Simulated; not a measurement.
The cell of Sn is invented: 4-connected net of one element (P4_2/mmc, No. 131). Lengths were set from tabulated atomic sizes, so they are only a guess.

```yaml
crystal:
  lattice:
    - [4.04625, 0.00000, 0.00000]
    - [0.00000, 4.04625, 0.00000]
    - [0.00000, 0.00000, 7.62664]
  atoms:
    - { symbol: Sn, position: [0.00000, 0.50000, 0.00000] }
    - { symbol: Sn, position: [0.50000, 0.00000, 0.50000] }
    - { symbol: Sn, position: [0.00000, 0.00000, 0.25000] }
    - { symbol: Sn, position: [0.00000, 0.00000, 0.75000] }
```

The calculation used DFT PBE, scalar-relativistic, plane waves, PAW. Cutoff 420 eV, Gaussian smearing, Γ-centred meshes. Cell and atoms relax first on a coarse mesh and then on a finer one. In between, the cell is made exact in the group found at 0.06 Å. In metals the finer mesh still leaves noise of several meV/atom or more. The steps can't lower the symmetry of their start. No spin polarisation.

A guess keeps its type if space group and coordination stay and the shape of the cell changes little (axis ratios within about 15 %, angles within 6°); the volume may change.

Question: Does it keep its structure type, or change into something else?

Answer: It keeps its type. The symmetry stays P4_2/mmc (No. 131). The volume per atom grows by 17.8 %, from 31.2 to 36.8 Å³. The shortest distance goes from 2.78 Å (Sn–Sn) to 2.94 Å (Sn–Sn). The ratio c/a of the conventional cell changes by a factor of 1.01. Counting neighbours within 15 % of an atom's shortest distance, the start has Sn 4 and the end Sn 4.

The last run used a 10×10×6 mesh (in the run's order of axes) for its 4-atom cell and Gaussian smearing of 0.10 eV. Symmetry constrained the relaxation, so the result can be a saddle point. Another cell of Sn relaxed alike, in Im-3m, lies 128 meV/atom lower, so this cell isn't the stable form at this level.

Wall time of the runs, where recorded: PBE single point (4 atoms), 3 s; PBE cell relaxation (3 runs, 4 to 8 atoms), 17 s to 2.2 min each. They ran on one thread of Arm Neoverse V1. Launch command: `dft run input.yaml --threads 1 --pin off --max-ram 2560MiB --backend cpu --events-out ev --progress --plain --runs-dir out`. This isn't a like-for-like benchmark. The hosts were shared, so the times are rough. The program was a development build.
